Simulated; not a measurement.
## What a trial cell of Sr2TaCrO6 relaxes into

Method: DFT PBE, scalar-relativistic, plane waves, PAW. Cutoff 420 eV, Γ-centred k mesh, Gaussian smearing, collinear spin, first started from parallel moments.

Sr2TaCrO6 was placed on the sites of a reported K2NaScF6 cell (Fm-3m, No. 225), with Ta in place of Na, Cr in place of Sc, Sr in place of K, O in place of F, at a guessed volume.

```yaml
crystal:
  lattice:
    - [0.00000, 3.88777, 3.88777]
    - [3.88777, 0.00000, 3.88777]
    - [3.88777, 3.88777, 0.00000]
  atoms:
    - { symbol: Sr, position: [0.25000, 0.25000, 0.25000] }
    - { symbol: Sr, position: [0.75000, 0.75000, 0.75000] }
    - { symbol: Ta, position: [0.50000, 0.50000, 0.50000] }
    - { symbol: Cr, position: [0.00000, 0.00000, 0.00000] }
    - { symbol: O, position: [0.76580, 0.23420, 0.23420] }
    - { symbol: O, position: [0.23420, 0.76580, 0.23420] }
    - { symbol: O, position: [0.23420, 0.76580, 0.76580] }
    - { symbol: O, position: [0.76580, 0.23420, 0.76580] }
    - { symbol: O, position: [0.23420, 0.23420, 0.76580] }
    - { symbol: O, position: [0.76580, 0.76580, 0.23420] }
```

Cell and atoms relax at zero pressure; the relaxation can't lower the symmetry of the start. After a coarse first stage the cell is made exact in the group found at 0.06 Å.

Energies over the elements count from the elements' standard structures at the same level (O₂ as a molecule), with no empirical corrections.

Problem. Which crystal results?

Solution. It keeps Fm-3m (No. 225). Conventional cell: a = 7.943 Å. Sr is coordinated by 12 O at 2.81 Å; Ta has 6 O at 1.99 Å; around Cr lie 6 O at 1.98 Å; O has 1 Cr at 1.98 Å and 1 Ta at 1.99 Å.

```cif
data_structure
_symmetry_space_group_name_H-M 'Fm-3m'
_symmetry_Int_Tables_number 225
_cell_length_a 7.9427
_cell_length_b 7.9427
_cell_length_c 7.9427
_cell_angle_alpha 90.000
_cell_angle_beta 90.000
_cell_angle_gamma 90.000
_cell_volume 501.08
loop_
_atom_site_label
_atom_site_type_symbol
_atom_site_symmetry_multiplicity
_atom_site_Wyckoff_symbol
_atom_site_fract_x
_atom_site_fract_y
_atom_site_fract_z
_atom_site_occupancy
Sr1 Sr 8 c 0.25000 0.75000 0.75000 1
Ta1 Ta 4 b 0.50000 0.00000 0.00000 1
Cr1 Cr 4 a 0.00000 0.00000 0.00000 1
O1 O 24 e 0.24950 0.00000 0.00000 1
```

Problem. What are its volume, energy, gap and moment?

Solution. The volume per atom is 12.53 Å³. The density is 6.68 g/cm³, the energy over the elements is -2.801 eV/atom and the gap on the 6×6×6 mesh is 0.95 eV. The net moment per atom is 0.30 μB and the largest site moment is 2.28 μB.

The final run used a 6×6×6 mesh on its 10-atom cell and 0.02 eV smearing. Spin–orbit coupling is left out. Symmetry constrained the relaxation, so the result can be a saddle point.

Cost: 3 runs of about 2.3 core-minutes in all, on Arm Neoverse V1 (shared hosts).